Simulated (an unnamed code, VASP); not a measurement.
**Al2O3 (alpha-Al2O3(0001)) in two plane-wave programs**

Aim: how closely do two programs agree when they are given the same cell, functional and k mesh? The cell is taken from a series of runs on this material, whose earlier steps may have relaxed, scaled, displaced or heated it; both programs get it as it stands.

Main program and level: unnamed code; plane waves, with VASP 6.6.1 beside it; r2SCAN with D4.

**1. The structure**

The cell holds 60 atoms: 24 Al and 36 O. Cell: a = 9.580 Å, b = 9.580 Å, c = 22.046 Å, α = 90.0°, β = 90.0°, γ = 120.0°. It derives from Al2O3 (alpha-Al2O3(0001)). As first built, before any earlier steps moved the atoms or strained the cell (in the runner's words): corundum (0001), 2 x 2 cells, Al-terminated on both faces (lattice constants typed as starting values near PBE's), lower atoms held. Vacuum lies along c.

**2. The unnamed code: single point, r2SCAN with D4**

The unnamed code runs on its default PAW (the set named soft_2) files.

With cell and atoms fixed, the geometry can't cause a difference; cores, projectors, grids and the points listed under the comparison can.

input.yaml

```yaml
crystal:
  lattice:
    - [9.58, 0.0, 0.0]
    - [-4.79, 8.29652, 0.0]
    - [0.0, 0.0, 22.04645]
  atoms:
    - { symbol: Al, position: [0.0, 0.0, 0.13317] }
    - { symbol: Al, position: [0.33333, 0.16667, 0.23064] }
    - { symbol: Al, position: [1.0, 0.0, 0.27866] }
    - { symbol: Al, position: [0.33333, 0.16667, 0.08559] }
    - { symbol: Al, position: [0.16667, 0.33333, 0.12346] }
    - { symbol: Al, position: [0.16667, 0.33333, 0.24064] }
    - { symbol: O, position: [0.15396, 0.99116, 0.08382] }
    - { symbol: O, position: [0.00884, 0.1628, 0.08382] }
    - { symbol: O, position: [0.3372, 0.34604, 0.08382] }
    - { symbol: O, position: [0.49583, 0.17527, 0.27997] }
    - { symbol: O, position: [0.32473, 0.32056, 0.27997] }
    - { symbol: O, position: [0.17944, 0.00417, 0.27997] }
    - { symbol: O, position: [0.00729, 0.33339, 0.18198] }
    - { symbol: O, position: [0.16661, 0.1739, 0.18198] }
    - { symbol: O, position: [0.3261, 0.49271, 0.18198] }
    - { symbol: Al, position: [0.0, 0.5, 0.13317] }
    - { symbol: Al, position: [0.33333, 0.66667, 0.23064] }
    - { symbol: Al, position: [0.0, 0.5, 0.27866] }
    - { symbol: Al, position: [0.33333, 0.66667, 0.08559] }
    - { symbol: Al, position: [0.16667, 0.83333, 0.12346] }
    - { symbol: Al, position: [0.16667, 0.83333, 0.24064] }
    - { symbol: O, position: [0.15396, 0.49116, 0.08382] }
    - { symbol: O, position: [0.00884, 0.6628, 0.08382] }
    - { symbol: O, position: [0.3372, 0.84604, 0.08382] }
    - { symbol: O, position: [0.49583, 0.67527, 0.27997] }
    - { symbol: O, position: [0.32473, 0.82056, 0.27997] }
    - { symbol: O, position: [0.17944, 0.50417, 0.27997] }
    - { symbol: O, position: [0.00729, 0.83339, 0.18198] }
    - { symbol: O, position: [0.16661, 0.6739, 0.18198] }
    - { symbol: O, position: [0.3261, 0.99271, 0.18198] }
    - { symbol: Al, position: [0.5, 0.0, 0.13317] }
    - { symbol: Al, position: [0.83333, 0.16667, 0.23064] }
    - { symbol: Al, position: [0.5, 0.0, 0.27866] }
    - { symbol: Al, position: [0.83333, 0.16667, 0.08559] }
    - { symbol: Al, position: [0.66667, 0.33333, 0.12346] }
    - { symbol: Al, position: [0.66667, 0.33333, 0.24064] }
    - { symbol: O, position: [0.65396, 0.99116, 0.08382] }
    - { symbol: O, position: [0.50884, 0.1628, 0.08382] }
    - { symbol: O, position: [0.8372, 0.34604, 0.08382] }
    - { symbol: O, position: [0.99583, 0.17527, 0.27997] }
    - { symbol: O, position: [0.82473, 0.32056, 0.27997] }
    - { symbol: O, position: [0.67944, 0.00417, 0.27997] }
    - { symbol: O, position: [0.50729, 0.33339, 0.18198] }
    - { symbol: O, position: [0.66661, 0.1739, 0.18198] }
    - { symbol: O, position: [0.8261, 0.49271, 0.18198] }
    - { symbol: Al, position: [0.5, 0.5, 0.13317] }
    - { symbol: Al, position: [0.83333, 0.66667, 0.23064] }
    - { symbol: Al, position: [0.5, 0.5, 0.27866] }
    - { symbol: Al, position: [0.83333, 0.66667, 0.08559] }
    - { symbol: Al, position: [0.66667, 0.83333, 0.12346] }
    - { symbol: Al, position: [0.66667, 0.83333, 0.24064] }
    - { symbol: O, position: [0.65396, 0.49116, 0.08382] }
    - { symbol: O, position: [0.50884, 0.6628, 0.08382] }
    - { symbol: O, position: [0.8372, 0.84604, 0.08382] }
    - { symbol: O, position: [0.99583, 0.67527, 0.27997] }
    - { symbol: O, position: [0.82473, 0.82056, 0.27997] }
    - { symbol: O, position: [0.67944, 0.50417, 0.27997] }
    - { symbol: O, position: [0.50729, 0.83339, 0.18198] }
    - { symbol: O, position: [0.66661, 0.6739, 0.18198] }
    - { symbol: O, position: [0.8261, 0.99271, 0.18198] }
kpoints:
  mp_grid: { grid: [1, 1, 1] }
hamiltonian:
  xc: r2scan
  dispersion: d4
scf:
  occupations: { method: fermi_dirac, width: 0.025 }
output:
  forces: true
```

Launch:

```sh
$ dft run input.yaml --threads 4 --pin off --max-ram 8192MiB --backend cpu --events-out ev --progress --plain --runs-dir out
```

Numbers of over 12 decimals in the logs are rounded to 6 here.

The program printed:

```text
Warning: the atoms were moved onto the symmetric positions of the space group found under crystal.symmetry.tolerance 1.0e-5 (fractional; no operation is sought that the atoms, as they stand in a round, miss by more than twice it, and no atom is moved by as much as it), and the run uses the moved positions. Before a round's move an operation carried an atom to 9.58e-5 Å from where it should land, the largest such dist [...]
Engine: dft, aarch64-unknown-linux-gnu
Pseudopotentials: kind: paw
Pseudopotential: Al, paw, valence charge 3, recommended cutoff 500 eV (meta_gga), Al.paw
Pseudopotential: O, paw, valence charge 6, recommended cutoff 500 eV (meta_gga), O.paw
Functional definition: r2SCAN
  parameter k0 = 0.174
  parameter k1 = 0.065
  parameter a1 = 4.9479
  exchange = r2scan_x(k0 = k0, k1 = k1, a1 = a1)
  correlation = r2scan_c
Crystal: 60 atoms, lattice volume = 1752.266 Å³
Basis set: ecut = 500 eV, 44595 PW (Γ), exchange–correlation on 288×288×648 points (64 copies of the dense FFT grid, shifted against one another)
Bands: 204, of which v1, the nominal top of the filled ones, is band 144 counted from 1 (143 counted from 0)
Symmetry: 12 space group operations
Space group: P3 (ITA 143), of the structure as read, at distance tolerance 1.2e-4 Å
k-points: 1
Non-local potential: Al, projectors of the file, l = 0: 2, l = 1: 2, l = 2: 1
Non-local potential: O, projectors of the file, l = 0: 2, l = 1: 2, l = 2: 1
PAW form: soft (Blöchl's): semilocal exchange-correlation on the pseudo side does not see the compensation charge
PAW frozen core: Al, regenerated for the run's functional (the file was generated under x = pbe(κ = 0.804, μ = 0.219515), c = pbe(β = 0.066725))
PAW frozen core: O, regenerated for the run's functional (the file was generated under x = pbe(κ = 0.804, μ = 0.219515), c = pbe(β = 0.066725))
PAW one-centre angular grid: Al, 302 points (default); XC on 160 Gauss nodes
PAW one-centre angular grid: O, 302 points (default); XC on 160 Gauss nodes
Initial density: superposition of atomic densities (neutral atoms: chi_scale 0, normalization atom), corrected by the library's trained network
Initial wavefunctions: pseudopotential atomic-orbital guess
Functional: x = r2scan, c = r2scan; τ floored in thin density (d = 2e-4 eV/Å³)
SCF iter   1: F=—  HF=-33527.921376 eV  |F-HF|=—  |Δ(HF+E_count)|=         —  Δρ=4.65e-3  dr2=3.97e-1  dr2_τ=4.01e0  ethr=1.77e-3  ⟨swp⟩=8.0  Hψ=1112  notcnv=0  defer=16
preconditioner: auto → Resta (q_TF=auto, 2.019 Å⁻¹)  ε∞=1.9  [insulator: Δε(μ)=5.984 eV  Ē_g=16.263 eV  σ=0.025 eV  W_gap=1.00  n_scr=224 (ndim 8)  ℏωp=15.1 eV  f_vac=0.657  D(μ)=0.00/eV (n_scr^D=0)  ε∞_Penn≈1.9  vacuum switching on, ρ_ref=1.9e-2 e/Å³]
SCF iter   2: F=—  HF=-33530.657712 eV  |F-HF|=—  |Δ(HF+E_count)|=    2.74e0  Δρ=3.08e-3  dr2=9.31e-2  dr2_τ=1.00e-2  ethr=1.38e-4  ⟨swp⟩=3.0  Hψ=397  notcnv=0  defer=51
SCF iter   3: F=—  HF=-33530.660245 eV  |F-HF|=—  |Δ(HF+E_count)|=   2.53e-3  Δρ=9.70e-4  dr2=1.08e-2  dr2_τ=2.34e-3  ethr=3.23e-5  ⟨swp⟩=5.0  Hψ=420  notcnv=0  defer=13
automatic band count: iteration 3 solves 166 bands in place of 204: the levels show a gap, and the empty bands left out lie too high to hold charge; the band table lists the bands solved (type scf.n_extra_bands for more)
SCF iter   4: F=—  HF=-33530.659080 eV  |F-HF|=—  |Δ(HF+E_count)|=   1.17e-3  Δρ=3.41e-4  dr2=1.63e-3  dr2_τ=3.40e-4  ethr=3.76e-6  ⟨swp⟩=3.0  Hψ=326  notcnv=0  defer=13
SCF iter   5: F=—  HF=-33530.658783 eV  |F-HF|=—  |Δ(HF+E_count)|=   2.96e-4  Δρ=7.02e-5  dr2=4.65e-5  dr2_τ=6.71e-6  ethr=5.64e-7  ⟨swp⟩=4.0  Hψ=399  notcnv=0  defer=13
SCF iter   6: F=—  HF=-33530.660317 eV  |F-HF|=—  |Δ(HF+E_count)|=   1.53e-3  Δρ=1.68e-5  dr2=3.77e-6  dr2_τ=2.96e-7  ethr=1.62e-8  ⟨swp⟩=2.0  Hψ=251  notcnv=0  defer=13
SCF iter   7: F=—  HF=-33530.660318 eV  |F-HF|=—  |Δ(HF+E_count)|=   1.58e-6  Δρ=3.72e-6  dr2=1.87e-7  dr2_τ=1.75e-8  ethr=1.31e-9  ⟨swp⟩=2.0  Hψ=297  notcnv=0  defer=13
SCF iter   8: F=-33530.660318 eV  HF=-33530.660318 eV  |F-HF|=6.51e-9  |Δ(HF+E_count)|=   3.51e-8  Δρ=9.90e-7  dr2=1.47e-8  dr2_τ=1.46e-9  ethr=3.47e-11  ⟨swp⟩=5.0  Hψ=709  notcnv=0
SCF 1 converged in 8 iterations: F = -33530.660318 eV  dr2 = 1.47e-8
  greatest PAW one-centre occupation: 0.871 electrons in one spin orbital (limit 2), on the O atom at site 53 (counted from 0), in its partial waves of l = 0
SCF converged after 8 iterations
Free energy (F): -33530.660318 eV
Harris-Foulkes:  -33530.660318 eV  (|F-HF|=6.51e-9)
Internal energy: -33530.660318 eV  (E = F + TS)
E sigma→0 (E₀):  -33530.660318 eV
Fermi energy:    -0.237268 eV
--- Per-component energies (eV) ---
  E_band       = -2770.277314
  E_kinetic    = 7140.875386
  E_local      = -193309.584041  (includes V_loc(G=0)·N_el)
  E_nonlocal   = 1926.122584
  E_hartree    = 93648.839656
  E_xc         = -3598.682497
  E_vxc        = -4665.934021  (∫ρ·V_xc dr)
  E_paw        = -17143.961818  (= ΣΔE_a)
  E_vpaw       = -1448.163120  (= ΣTr[D̂ρ^β])
  E_aug_tail   = 0.037315  (compensation charges beyond the density's cutoff)
  E_vtau       = 288.696602  (kinetic-family band-sum trace: ∫τ·v_τ [+ j·A + Jᵃ·Aᵃ] dr)
  E_ewald      = 77812.507705
  E_disp       = -4.222142  (pairwise vdW)
  E_core_change = -2.592466  (= ΣΔE_core)
  E_smearing   = -0.000000  (= −TS)
  E_closure    = -0.000000  (closes the sum)
  Σ components = -33530.660318   (vs F -33530.660318, Δ=0.00e0)
--- Forces (eV/Å), atoms counted from 1 ---
  atom   1  Al    -0.00000000     0.00000000    -0.22144188
  atom   2  Al     0.00000000    -0.00000000     0.16166095
  atom   3  Al     0.00000000     0.00000000     0.20248348
  atom   4  Al    -0.00000000    -0.00000000    -0.27163243
  atom   5  Al    -0.00000000     0.00000000    -0.25054736
  atom   6  Al     0.00000000    -0.00000000     0.15398886
  atom   7  O      0.13406615     0.17162934     0.44321479
  atom   8  O     -0.21566844     0.03029002     0.44321479
  atom   9  O      0.08160229    -0.20191936     0.44321479
  atom  10  O      0.16118206    -0.14022721    -0.36557728
  atom  11  O      0.04084929     0.20970137    -0.36557728
  atom  12  O     -0.20203136    -0.06947416    -0.36557728
  atom  13  O      0.09616028    -0.01241419    -0.00247466
  atom  14  O     -0.03732913     0.08948434    -0.00247466
  atom  15  O     -0.05883114    -0.07707015    -0.00247466
  atom  16  Al    -0.00000000     0.00000000    -0.22144188
  atom  17  Al     0.00000000    -0.00000000     0.16166095
  atom  18  Al     0.00000000     0.00000000     0.20248348
  atom  19  Al    -0.00000000    -0.00000000    -0.27163243
  atom  20  Al    -0.00000000     0.00000000    -0.25054736
  atom  21  Al     0.00000000    -0.00000000     0.15398886
  atom  22  O      0.13406615     0.17162934     0.44321479
  atom  23  O     -0.21566844     0.03029002     0.44321479
  atom  24  O      0.08160229    -0.20191936     0.44321479
[...]
atom  53  O     -0.21566844     0.03029002     0.44321479
  atom  54  O      0.08160229    -0.20191936     0.44321479
  atom  55  O      0.16118206    -0.14022721    -0.36557728
  atom  56  O      0.04084929     0.20970137    -0.36557728
  atom  57  O     -0.20203136    -0.06947416    -0.36557728
  atom  58  O      0.09616028    -0.01241419    -0.00247466
  atom  59  O     -0.03732913     0.08948434    -0.00247466
  atom  60  O     -0.05883114    -0.07707015    -0.00247466
  max |Σ_I F_I| component: 5.60e-7 eV/Å
```

Elapsed: 21 s, on 4 threads of Arm Neoverse V1, shared host; peak memory 4.4 GiB.

**3. VASP: single point, r2SCAN with D4**

The same cell, functional, mesh and smearing now go to VASP, with its own data sets.

Lines of VASP's logs that name or quote its potential files are left out.

INCAR

```
SYSTEM = Al2O3
PREC = Accurate
ENCUT = 580
EDIFF = 1E-06
NELM = 120
ISMEAR = -1
SIGMA = 0.025
LREAL = Auto
ALGO = Normal
METAGGA = R2SCAN
IVDW = 13
VDW_S6 = 1
VDW_S8 = 0.6018749
VDW_A1 = 0.51559235
VDW_A2 = 5.77342911
LASPH = .TRUE.
NBANDS = 192
LORBIT = 11
LWAVE = .FALSE.
LCHARG = .FALSE.
ISIF = 2
GGA_COMPAT = .FALSE.
EFERMI = MIDGAP
LMIXTAU = .TRUE.
NCORE = 2
```

POSCAR

```
Al2O3
1.0
    9.5800000000      0.0000000000      0.0000000000
   -4.7900000000      8.2965200000      0.0000000000
    0.0000000000      0.0000000000     22.0464500000
Al O
24 36
Direct
    0.0000000000      0.0000000000      0.1331700000
    0.3333333333      0.1666666667      0.2306400000
    0.0000000000      0.0000000000      0.2786600000
    0.3333333333      0.1666666667      0.0855900000
    0.1666666667      0.3333333333      0.1234600000
    0.1666666667      0.3333333333      0.2406400000
    0.0000000000      0.5000000000      0.1331700000
    0.3333333333      0.6666666667      0.2306400000
    0.0000000000      0.5000000000      0.2786600000
    0.3333333333      0.6666666667      0.0855900000
    0.1666666667      0.8333333333      0.1234600000
    0.1666666667      0.8333333333      0.2406400000
    0.5000000000      0.0000000000      0.1331700000
    0.8333333333      0.1666666667      0.2306400000
    0.5000000000      0.0000000000      0.2786600000
    0.8333333333      0.1666666667      0.0855900000
    0.6666666667      0.3333333333      0.1234600000
    0.6666666667      0.3333333333      0.2406400000
    0.5000000000      0.5000000000      0.1331700000
    0.8333333333      0.6666666667      0.2306400000
    0.5000000000      0.5000000000      0.2786600000
    0.8333333333      0.6666666667      0.0855900000
    0.6666666667      0.8333333333      0.1234600000
    0.6666666667      0.8333333333      0.2406400000
    0.1539600000      0.9911600000      0.0838200000
    0.0088400000      0.1628000000      0.0838200000
    0.3372000000      0.3460400000      0.0838200000
    0.4958300000      0.1752700000      0.2799700000
    0.3247300000      0.3205600000      0.2799700000
    0.1794400000      0.0041700000      0.2799700000
    0.0072900000      0.3333900000      0.1819800000
    0.1666100000      0.1739000000      0.1819800000
    0.3261000000      0.4927100000      0.1819800000
    0.1539600000      0.4911600000      0.0838200000
    0.0088400000      0.6628000000      0.0838200000
    0.3372000000      0.8460400000      0.0838200000
    0.4958300000      0.6752700000      0.2799700000
    0.3247300000      0.8205600000      0.2799700000
    0.1794400000      0.5041700000      0.2799700000
    0.0072900000      0.8333900000      0.1819800000
    0.1666100000      0.6739000000      0.1819800000
    0.3261000000      0.9927100000      0.1819800000
    0.6539600000      0.9911600000      0.0838200000
    0.5088400000      0.1628000000      0.0838200000
    0.8372000000      0.3460400000      0.0838200000
    0.9958300000      0.1752700000      0.2799700000
    0.8247300000      0.3205600000      0.2799700000
    0.6794400000      0.0041700000      0.2799700000
    0.5072900000      0.3333900000      0.1819800000
    0.6666100000      0.1739000000      0.1819800000
    0.8261000000      0.4927100000      0.1819800000
    0.6539600000      0.4911600000      0.0838200000
    0.5088400000      0.6628000000      0.0838200000
    0.8372000000      0.8460400000      0.0838200000
    0.9958300000      0.6752700000      0.2799700000
    0.8247300000      0.8205600000      0.2799700000
    0.6794400000      0.5041700000      0.2799700000
    0.5072900000      0.8333900000      0.1819800000
    0.6666100000      0.6739000000      0.1819800000
    0.8261000000      0.9927100000      0.1819800000
```

KPOINTS

```
Automatic mesh
0
Gamma
1 1 1
0 0 0
```

The projector-augmented-wave data sets are Al and O (PBE family, release 64).

Launch:

```sh
$ mpirun -np 8 vasp_gam
```

The program printed:

```text
[banner, memory and clock lines left out]
running    8 mpi-ranks, on    1 nodes
[...]
|                                                                             |
|               ----> ADVICE to this user running VASP <----                  |
|                                                                             |
|     You enforced a specific xc type in the INCAR file but a different       |
|     [... a line on the potential file left out ...]
|     I HOPE YOU KNOW WHAT YOU ARE DOING!                                     |
|                                                                             |

 LDA part: xc-table for (None), standard interpolation
 POSCAR, INCAR and KPOINTS ok, starting setup
[...]
entering main loop
       N       E                     dE             d eps       ncg     rms          rms(c)
DAV:   1     0.287188834824E+04    0.28719E+04   -0.15504E+05   408   0.143E+03
DAV:   2    -0.271148767137E+03   -0.31430E+04   -0.30233E+04   488   0.346E+02
DAV:   3    -0.692563710257E+03   -0.42141E+03   -0.41907E+03   464   0.132E+02
DAV:   4    -0.702955724034E+03   -0.10392E+02   -0.10360E+02   464   0.240E+01
[...]
DAV:  52    -0.559974565908E+03   -0.15086E-04   -0.42440E-06   328   0.898E-03    0.489E-04
DAV:  53    -0.559974584018E+03   -0.18110E-04   -0.55960E-06   368   0.980E-03    0.726E-04
DAV:  54    -0.559974584257E+03   -0.23958E-06   -0.50560E-07   264   0.319E-03
   1 F= -.56419254E+03 E0= -.56419254E+03  d E =0.000000E+00
```

OUTCAR, selected parts (step 3):

```text
  Edisp (eV):   -4.21796

  Total      32.74610    32.74607   -15.66430     0.00000     0.00000    -0.00000
  in kB      29.94126    29.94123   -14.32259     0.00000     0.00000    -0.00000
  external pressure =       15.19 kB  Pullay stress =        0.00 kB

 POSITION                                       TOTAL-FORCE (eV/Angst)
 -----------------------------------------------------------------------------------
      0.00000      0.00000      2.93593        -0.000000      0.000000     -0.244080
      2.39500      1.38275      5.08479        -0.000000      0.000000      0.183374
      0.00000      0.00000      6.14346        -0.000000      0.000000      0.245238
      2.39500      1.38275      1.88696        -0.000000      0.000000     -0.316667
      0.00000      2.76551      2.72185        -0.000000      0.000000     -0.253787
      0.00000      2.76551      5.30526        -0.000000      0.000000      0.158180
     -2.39500      4.14826      2.93593        -0.000000      0.000000     -0.244080
     -0.00000      5.53101      5.08479        -0.000000      0.000000      0.183374
     -2.39500      4.14826      6.14346        -0.000000      0.000000      0.245238
     -0.00000      5.53101      1.88696        -0.000000      0.000000     -0.316667
     -2.39500      6.91377      2.72185        -0.000000      0.000000     -0.253787
     -2.39500      6.91377      5.30526        -0.000000      0.000000      0.158180
      4.79000      0.00000      2.93593        -0.000000      0.000000     -0.244080
      7.18500      1.38275      5.08479        -0.000000      0.000000      0.183374
[...]
-----------------------------------------------------------------------------------
    total drift:                               -0.000488      0.000027      0.012993

  FREE ENERGIE OF THE ION-ELECTRON SYSTEM (eV)
  ---------------------------------------------------
  free  energy   TOTEN  =      -564.1925431491 eV

  energy  without entropy=     -564.1925431491  energy(sigma->0) =     -564.19254315

[... 2 further parts left out ...]
[key lines of the parts left out:]
E-fermi :  -0.7346
```

**4. Differences**

Known differences besides the potentials themselves: VASP keeps PBE cores, the unnamed code makes them for the functional; the cutoff is 500 eV in the unnamed code and 580 eV in VASP (PREC = Accurate, projectors in real space). Total energies have different zeros and are not compared.

Both answers:

```
              quantity  unnamed  VASP  difference
gap on the k mesh (eV)   5.984  5.984      -0.001
```

Forces on 10 of the 60 atoms, those with the largest forces and the largest differences (eV/Å; atoms numbered as in POSCAR):

| atom | unnamed code x, y, z | VASP x, y, z |
| --- | --- | --- |
| O25 | 0.134, 0.172, 0.443 | 0.112, 0.145, 0.480 |
| O26 | -0.216, 0.030, 0.443 | -0.182, 0.025, 0.480 |
| O28 | 0.161, -0.140, -0.366 | 0.137, -0.114, -0.402 |
| O34 | 0.134, 0.172, 0.443 | 0.112, 0.145, 0.480 |
| O35 | -0.216, 0.030, 0.443 | -0.182, 0.025, 0.480 |
| O43 | 0.134, 0.172, 0.443 | 0.112, 0.145, 0.480 |
| O44 | -0.216, 0.030, 0.443 | -0.182, 0.025, 0.480 |
| O46 | 0.161, -0.140, -0.366 | 0.137, -0.114, -0.402 |
| O52 | 0.134, 0.172, 0.443 | 0.112, 0.145, 0.480 |
| O55 | 0.161, -0.140, -0.366 | 0.137, -0.114, -0.402 |

The forces differ by 21 meV/Å r.m.s., which is 10.9 % of the r.m.s. force of 0.197 eV/Å (both taken over all components). A gap on the mesh is an upper bound, since the band edges may lie between its points. Where the cell holds vacuum, a pressure given here is an average over it and none of the material.

**5. Results**

* r.m.s. force difference (single point, r2SCAN with D4): 21 meV/Å

The r.m.s. force difference is 21 meV/Å (single point, r2SCAN with D4), beyond the 12 meV/Å picked in this series as the mark of a large difference. What causes the difference of the single point, r2SCAN with D4 pair stays open here. How closely two codes agree says nothing of how well the functional describes the real material.

[Lines on the potential files, build, host, timing and source positions are cut from VASP's logs without a mark.]

[Logs are printed without paths, hosts, clocks, repeated set-up lines and the standing remarks that a program may print on its own settings, such as how far it seeks lower states.]

[Hosts, paths, dates, database ids (printed as entryN), source tags and the programs' standing remarks are cut or masked in the printed files.]

[VASP runs that did not converge can be left out without a line of their own.]
